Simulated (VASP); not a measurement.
Set up this calculation in VASP 6.6.1, as the native input.

| Quantity | Value |
| --- | --- |
| Task | relaxation of cell and atoms |
| Functional | LDA |
| Potentials or basis | VASP PAW LDA potentials, release 64 (Cd, O) |
| Cutoff | 520 eV |
| k mesh | 14 × 14 × 14 |
| Occupations | gaussian, width 0.1 eV |
| Spin | no spin polarisation |
| Target pressure | 0.0001 GPa |
| Further INCAR settings | ALGO = Normal; EDIFF = 1e-07; IBRION = 2; EDIFFG = -0.002; NSW = 80; ISIF = 3 |
| Target pressure | 0.0001 GPa |

The structure of CdO lies in POSCAR:

```
CdO                                     
1.0
    2.7766025630     -0.0000000000     -0.0000000000
   -0.0000000000      2.7766025630     -0.0000000000
    0.0000000000      0.0000000000      2.7766025630
  Cd              O             
     1     1
Direct
     0.0000000000000000    0.0000000000000000    0.0000000000000000
     0.5000000000000000    0.5000000000000000    0.5000000000000000
```

The cell was built by a generator and needn't be a form met in nature.

The input as run:

INCAR

```
ALGO = Normal
EDIFF = 1E-7
EDIFFG = -0.002
ENCUT = 520
IBRION = 2
ISIF = 3
ISMEAR = 0
LASPH = T
LCHARG = F
LREAL = F
LWAVE = F
NELM = 100
NSW = 80
PREC = Accurate
PSTRESS = 0.001
SIGMA = 0.1
```

KPOINTS

```
k-points
0
Gamma
  14 14 14
```

Potentials or basis: VASP PAW LDA potentials, release 64 (Cd, O).

Run with:

```sh
$ cat potpaw_LDA.64/Cd/POTCAR potpaw_LDA.64/O/POTCAR > POTCAR
$ mpirun -np 1 vasp_std > vasp.out
```

Results of the run:

- Relaxed volume: 11.65 Å³/atom
- Relaxed cell: a = 2.856 Å, b = 2.856 Å, c = 2.856 Å, α = 90.00°, β = 90.00°, γ = 90.00°
- Space group after relaxing (to 0.05 Å): Pm-3m (No. 221)
- Energy change on relaxing (the enthalpy is what falls): -49.1 meV/atom
- Ionic steps: 20
- Pressure after relaxing: 0.0 GPa
- Band gap on the k mesh: none (metal or under the smearing width)

Caveat: the cell is relaxed towards a set pressure, so the enthalpy falls and the energy may rise.

Wall time 53 s on 1 thread of Intel(R) Xeon(R) 6975P-C (Granite Rapids), with other jobs on the host, peak memory 0.16 GiB.
